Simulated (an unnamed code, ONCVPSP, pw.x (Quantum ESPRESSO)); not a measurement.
osmium: does the ONCV potential hold in the solid?

ONCVPSP 4.0.1.1 (patched build) input, shortened (lines: element, Z, core and valence counts, functional; n l f; lmax; l rc ep ncon nbas qcut; lloc lpopt rc5 dvloc0; l nproj debl; icmod fcfact rcfact), PBE, scalar-relativistic:

```
  Os 76.00   10    4        4      upf
    1    0    2.00
    2    0    2.00
    2    1    6.00
    3    0    2.00
    3    1    6.00
    3    2   10.00
    4    0    2.00
    4    1    6.00
    4    2   10.00
    4    3   14.00
    5    0    2.00
    5    1    6.00
    5    2    6.00
    6    0    2.00
    2
    0    1.50    0.00    3    7    7.70
    1    1.60    0.00    4    8    6.80
    2    2.45    0.00    4    9    5.70
    4    5    1.40    6.00
    0    2    1.30
    1    1    0.70
    2    1    1.70
    3    1.75    1.35
```

Atomic tests: cutoffs needed: 22 Ha and 26 Ha (the cutoffs (Ha) at which the residual kinetic energy of the hardest occupied pseudo-wave falls to 1 and 0.1 mHa per electron); ghost test: no bound ghost flagged; no localised positive-energy state flagged; largest excitation error: +67 meV (all-electron minus pseudo) for 5s2 5p6 5d6 6s1 6p1, out of 4 test configurations.

Crystal test: bcc Os in pw.x 7.5, no spin, 15³ k-points, Fermi–Dirac smearing 0.01 Ry, cutoffs 65/260 Ry. The lattice is a test structure that the element need not adopt, and mesh and smearing are coarse.

pw.x input:

```
&control
  calculation='scf', prefix='x', pseudo_dir='./', outdir='./tmp', tstress=.true., disk_io='none'
/
&system
  ibrav=0, nat=1, ntyp=1, ecutwfc=65, ecutrho=260, nbnd=16,
  occupations='smearing', smearing='fd', degauss=0.01
/
&electrons
  conv_thr=1e-09, mixing_beta=0.4, electron_maxstep=70
/
ATOMIC_SPECIES
Os 1.0 Os.UPF
CELL_PARAMETERS angstrom
  -1.54647133 1.54647133 1.54647133
  1.54647133 -1.54647133 1.54647133
  1.54647133 1.54647133 -1.54647133
ATOMIC_POSITIONS crystal
Os 0.0000 0.0000 0.0000
K_POINTS automatic
15 15 15 0 0 0
```

```bash
pw.x < Os.scf.in > Os.scf.out
```

Problem. How does the run end?

Solution. It converges; the pressure is -4.47 GPa against -0.02 GPa from all-electron LAPW.  The log shows:

```
     charge density cutoff     =     260.0000  Ry
     scf convergence threshold =      1.0E-09
     Exchange-correlation= PBE
     number of k points=   120  Fermi-Dirac smearing, width (Ry)=  0.0100
     iteration #  1     ecut=    65.00 Ry     beta= 0.40
     total energy              =    -187.66151433 Ry
     estimated scf accuracy    <       0.02393296 Ry
     iteration #  2     ecut=    65.00 Ry     beta= 0.40
     total energy              =    -187.66283240 Ry
     estimated scf accuracy    <       0.00277460 Ry
     iteration #  3     ecut=    65.00 Ry     beta= 0.40
     total energy              =    -187.66313461 Ry
     estimated scf accuracy    <       0.00023888 Ry
     iteration #  4     ecut=    65.00 Ry     beta= 0.40
     total energy              =    -187.66314390 Ry
     estimated scf accuracy    <       0.00000258 Ry
     iteration #  5     ecut=    65.00 Ry     beta= 0.40
     total energy              =    -187.66314422 Ry
     estimated scf accuracy    <       0.00000030 Ry
     iteration #  6     ecut=    65.00 Ry     beta= 0.40
     total energy              =    -187.66314427 Ry
     estimated scf accuracy    <       0.00000002 Ry
     iteration #  7     ecut=    65.00 Ry     beta= 0.40
     total energy              =    -187.66314427 Ry
     estimated scf accuracy    <          2.3E-09 Ry
     iteration #  8     ecut=    65.00 Ry     beta= 0.40
     the Fermi energy is    24.9139 ev
!    total energy              =    -187.66314427 Ry
     estimated scf accuracy    <          3.2E-11 Ry
     smearing contrib. (-TS)   =      -0.00624879 Ry
     The total energy is F=E-TS. E is the sum of the following terms:
     one-electron contribution =     -26.91555034 Ry
     hartree contribution      =      23.43937110 Ry
     xc contribution           =     -24.78408257 Ry
     ewald contribution        =    -159.39663366 Ry
     convergence has been achieved in   8 iterations
          total   stress  (Ry/bohr**3)                   (kbar)     P=      -44.72
     Message from routine punch:
     Nothing written, as per user request (disk_io='none')
```

One of the runs behind this, made with ONCVPSP, needed 3.7 s (wall time) on one thread of Arm Neoverse V2. Command: `oncvpsp.x < Os.dat > Os.out`. The machine was shared, so the time is rough.
